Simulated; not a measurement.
Theory: DFT PBE, scalar-relativistic, plane waves, PAW. Cutoff 420 eV, Γ-centred meshes of about 0.25 Å⁻¹ or finer for metals and 0.3 Å⁻¹ for insulators (2π included), Gaussian smearing. Collinear spin where magnetic atoms keep a moment.

These are static total energies at zero pressure.

Two relaxed structures of CaTi2N2:

A. (ferromagnetic moments up to 0.4 μB)

```xyz
5
Lattice="3.4202 0.0000 0.0000 -1.7101 2.9620 0.0000 0.0000 0.0000 6.5909" Properties=species:S:1:pos:R:3 pbc="T T T"
Ca    0.0000    0.0000    0.0000
Ti    0.0000    1.9747    4.1839
Ti    1.7101    0.9873    2.4070
N     1.7101    0.9873    4.7718
N     0.0000    1.9747    1.8191
```

B. (no moments)

```xyz
5
Lattice="-1.5117 1.5117 7.2104 1.5117 -1.5117 7.2104 1.5117 1.5117 -7.2104" Properties=species:S:1:pos:R:3 pbc="T T T"
Ca    0.0000    0.0000    0.0000
Ti    0.0000    0.0000    4.5847
Ti    0.0000    0.0000    9.8362
N     0.0000    0.0000   11.8973
N     0.0000    0.0000    2.5236
```

Task: Which form is favoured at zero pressure, and by what margin per atom?

Result: B is lower, by 248 meV/atom. A has space group P-3m1 (No. 164), 13.4 Å³/atom and no gap on its mesh; B has space group I4/mmm (No. 139), 13.2 Å³/atom and no gap. Counting N atoms around Ca and Ti (those within 1.25 times the shortest such distance or 1.15 times the sum of covalent radii; a plus sign parts nearer from farther groups), A has Ca 6, Ti 3+1 and B has Ca 2, Ti 5. Their magnetic states differ too. In A, Ca has 6 N at 2.68 Å and 6 Ti at 3.11 Å; Ti has 3 N at 2.06 Å, 1 N at 2.36 Å, 3 Ti at 2.66 Å and 3 Ca at 3.11 Å; N has 3 Ti at 2.06 Å, 1 Ti at 2.36 Å and 3 Ca at 2.68 Å. In B, Ca is surrounded by 2 N at 2.52 Å, 4 Ca at 3.02 Å and 8 Ti at 3.39 Å; around Ti lie 5 N at 2.06–2.14 Å, 8 Ti at 2.90–3.02 Å and 4 Ca at 3.39 Å; N has 5 Ti at 2.06–2.14 Å and 1 Ca at 2.52 Å. Both come from trial cells of a structure search.

Another magnetic order may lie lower. Trial moments fell under 0.15 μB along the way in I4/mmm; another start might hold them. With atoms moved at random, B came back. A had no clear such test and can be a saddle point.

Wall times, where recorded: PBE cell relaxation (3 runs, 5 atoms), 12 to 43 s each on one thread; PBE phonon run, 3.1 min on 3 threads. They ran on AMD EPYC 9R45 (Zen 5). Launch command of the longest: `dft run input.yaml --threads 3 --pin off --max-ram 7680MiB --backend cpu --events-out ev --progress --plain --runs-dir out`. The times give a sense of scale, and aren't a controlled comparison. The hosts were shared, and the program was a development build.
